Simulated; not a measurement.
**Stability test of a K₂Y cell**

Method: DFT PBE, scalar-relativistic, plane waves, PAW. Settings: cutoff 420 eV, Γ-centred mesh 12×12×12 on the computed 3-atom cell, Gaussian smearing of 0.10 eV; no spin polarisation.

The cell below (3 atoms, P6/mmm (No. 191)) is relaxed within its symmetry. It is a trial structure, and others of K₂Y can lie lower.

```xyz
3
Lattice="6.8596 0.0000 0.0000 -3.4298 5.9406 0.0000 0.0000 0.0000 3.7061" Properties=species:S:1:pos:R:3 pbc="T T T"
K     0.0000    3.9604    1.8531
K     3.4298    1.9802    1.8531
Y     0.0000    0.0000    0.0000
```

For the test a repeat of it with 6 atoms was strained at random by about 1.5 %, the atoms were moved at random (σ = 0.05 Å), and all was relaxed without symmetry on a coarse k mesh with 0.1 eV smearing.

For metals, differences of a few meV/atom aren't resolved.

Problem. What happens?

Solution. It returns to P6/mmm (No. 191), within 1 meV/atom of the start's energy. So it is a local minimum, stable against the distortions that fit this cell and this draw; softer or longer ones aren't excluded.

Cost: 3 runs of about 7.1 core-minutes in all, on Arm Neoverse V1 (shared hosts).